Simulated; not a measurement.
Vibrational response of Ba$_{2}$RuO$_{4}$

Method: DFT PBE, scalar-relativistic, plane waves, PAW. Settings: 420 eV plane-wave cutoff, Γ-centred 12×12×12 mesh, Gaussian smearing of 0.10 eV. Collinear spin, site moments 0.0, 0.0, 0.6, 0.1, 0.1, 0.0, 0.0 μB. Phonons by linear response, acoustic sum rule imposed.

The cell, relaxed at this level:
```
Ba Ru O
1.0
    -1.99917    1.99917    6.75974
     1.99917   -1.99917    6.75974
     1.99917    1.99917   -6.75974
Ba Ru O
2 1 4
Direct
  0.64543 0.64543 0.00000
  0.35457 0.35457 0.00000
  0.00000 0.00000 0.00000
  0.50000 0.00000 0.50000
  0.00000 0.50000 0.50000
  0.15412 0.15412 0.00000
  0.84588 0.84588 0.00000
```

The structure comes from a proposed guess, relaxed at this level; another structure or a mixture of phases may lie lower. In a metal, frequencies depend on the k mesh and the smearing, soft modes most. Spin–orbit coupling is left out, which matters for heavy elements.

(1) Is this structure stable against zone-centre distortions?

(2) List the optical modes at Γ (i marks imaginary ones).

Results:

(1) Yes, at Γ: no optical mode is imaginary. Strains and other wave vectors aren't tested by this run.

(2)
| frequency (cm⁻¹) | degeneracy |
| --- | --- |
| 91 | 2 |
| 127 | 2 |
| 142 | 1 |
| 150 | 1 |
| 231 | 2 |
| 249 | 2 |
| 281 | 1 |
| 298 | 2 |
| 336 | 1 |
| 372 | 1 |
| 458 | 1 |
| 501 | 2 |

Cost: the PBE phonon run behind this took 14 min on 3 threads of Intel Xeon 6975P-C (Granite Rapids), with a peak memory of 5 GiB. The command was `dft run input.yaml --threads 3 --pin off --max-ram 7680MiB --backend cpu --events-out ev --progress --plain --runs-dir out`. The host was shared, so the time is rough. The program was a development build.
